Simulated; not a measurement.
Level of theory: DFT PBE, scalar-relativistic, plane waves, PAW. All cells share a 420 eV cutoff and Γ-centred k meshes spaced at most about 0.3 Å⁻¹ (about 0.25 or finer for metals, 2π included). No spin polarisation.

All energies are static (0 K, no zero-point motion).

**Question.** Order these relaxed structures of LiTa₃O₄ by energy, lowest first, with the energy over the lowest of them.
A.

```
CELL_PARAMETERS angstrom
2.98024 0.00000 0.00000
-1.49012 2.58097 0.00000
0.00000 0.00000 12.72016
ATOMIC_POSITIONS crystal
Li 0.00000 0.00000 0.75296
Ta 0.00000 0.00000 0.27299
Ta 0.33333 0.66667 0.00593
Ta 0.33333 0.66667 0.54179
O 0.00000 0.00000 0.90458
O 0.00000 0.00000 0.43062
O 0.33333 0.66667 0.68547
O 0.33333 0.66667 0.16565
```

B.

```
CELL_PARAMETERS angstrom
1.41526 0.81710 12.01836
-1.41526 0.81710 12.01836
0.00000 -1.63420 12.01836
ATOMIC_POSITIONS crystal
Li 0.00000 0.00000 0.00000
Ta 0.74234 0.74234 0.74234
Ta 0.50000 0.50000 0.50000
Ta 0.25766 0.25766 0.25766
O 0.36966 0.36966 0.36966
O 0.12320 0.12320 0.12320
O 0.63034 0.63034 0.63034
O 0.87680 0.87680 0.87680
```

C.

```
CELL_PARAMETERS angstrom
2.85961 0.00000 0.00000
0.00000 2.91218 0.00000
0.00000 0.00000 10.89659
ATOMIC_POSITIONS crystal
Li 0.00000 0.00000 0.86638
Ta 0.50000 0.00000 0.38125
Ta 0.50000 0.50000 0.60252
Ta 0.00000 0.50000 0.08357
O 0.00000 0.00000 0.68684
O 0.50000 0.00000 0.14073
O 0.50000 0.50000 0.94272
O 0.00000 0.50000 0.29600
```

**Answer.** A (0 meV/atom), C (24 meV/atom), B (80 meV/atom). Forms: A P3m1; C Pmm2; B R-3m. Counting O atoms around Li and Ta (those within 1.25 times the shortest such distance or 1.15 times the sum of covalent radii; a plus sign parts nearer from farther groups; a slash parts the counts of unlike sites): A has Li 4, Ta 1+3/4; C has Li 1+4, Ta 4/4+1/7; B has Li 6, Ta 3+3/6. All come from invented guesses. The lowest form computed isn't among them: it has space group P1 (No. 1), 11.4 Å³/atom and lies 8 meV/atom below the best shown.

The k mesh leaves some 4 meV/atom of noise in the energy of each metallic cell. Spin–orbit coupling, which can matter for Ta, is left out. Cells relaxed within their symmetry can be saddle points. Some types were kept out of the candidates beforehand, so the set may lack a known form.
